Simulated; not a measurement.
Method: DFT PBE, scalar-relativistic, plane waves, PAW. All cells share a 420 eV cutoff and Γ-centred k meshes spaced at most about 0.3 Å⁻¹ (about 0.25 or finer for metals, 2π included). No spin polarisation.

Each guess is relaxed in cell and atoms at zero pressure, on a coarse mesh first where it starts far from rest and then on a converged one. The steps can't lower the symmetry of the start, but it can rise. Energies are static (0 K, no zero-point motion).

Two unrelaxed guesses for Si3C:

Guess 1.

Space group P6_3/mmc (No. 194). a = 5.922 Å, b = 5.922 Å, c = 4.278 Å, α = 90.00°, β = 90.00°, γ = 120.00°
```
atom  site  symmetry       x       y       z
  Si    6h       mm2  0.2693  0.1346  0.7500
   C    2d      -6m2  0.6667  0.3333  0.2500
```

Guess 2.

Space group Cmmm (No. 65). a = 5.375 Å, b = 7.322 Å, c = 2.640 Å, α = 90.00°, β = 90.00°, γ = 90.00°
```csv
atom,site,symmetry,x,y,z
Si,2b,mmm,0.5000,0.0000,0.0000
Si,4f,..2/m,0.2500,0.2500,0.5000
C,2a,mmm,0.0000,0.0000,0.0000
```

Question: Which guess leads to the lower structure, and by how much?

Answer: Guess 1 ends lower, by 0.68 eV/atom. Guess 1: P6_3/mmc at 16.2 Å³/atom → P6_3/mmc at 12.7 Å³/atom; Guess 2: Cmmm at 13.0 Å³/atom → P4/mmm at 12.1 Å³/atom. Counting Si atoms around C (those within 1.25 times the shortest such distance or 1.15 times the sum of covalent radii; a plus sign parts nearer from farther groups; the shortest distance is added where it is long for a bond), the end of guess 1 has C 6 and the end of guess 2 has C 8+4 from 2.5 Å. The end of guess 2 holds Si–Si bonds in all directions (shortest 2.52 Å); in the end of guess 1 the shortest Si–Si distance is 2.61 Å, near bonding range too. End of guess 1. Conventional cell: a = 6.500 Å, c = 2.768 Å. Si has 2 C at 2.07 Å; C has 6 Si at 2.07 Å. End of guess 2. Conventional cell: a = 4.299 Å, c = 2.625 Å. Si on a site of symmetry 4/mmm has 10 Si at 2.52–2.62 Å and 4 C at 3.04 Å; Si on a site of symmetry mmm is surrounded by 4 C at 2.52 Å, 6 Si at 2.52–2.62 Å and 4 Si at 3.04 Å; around C lie 8 Si at 2.52 Å, 2 C at 2.62 Å and 4 Si at 3.04 Å.

Ends held by symmetry can be saddle points. Neither end is the lowest form computed: that has Si and C ordered on diamond sites, space group Pmmn (No. 59) and lies 0.50 eV/atom below the better end. Even the lowest of the cells shown lies +0.68 eV/atom against the elements. Some structure types and database cells were kept out of the candidates from the start, so a known form may be missing.
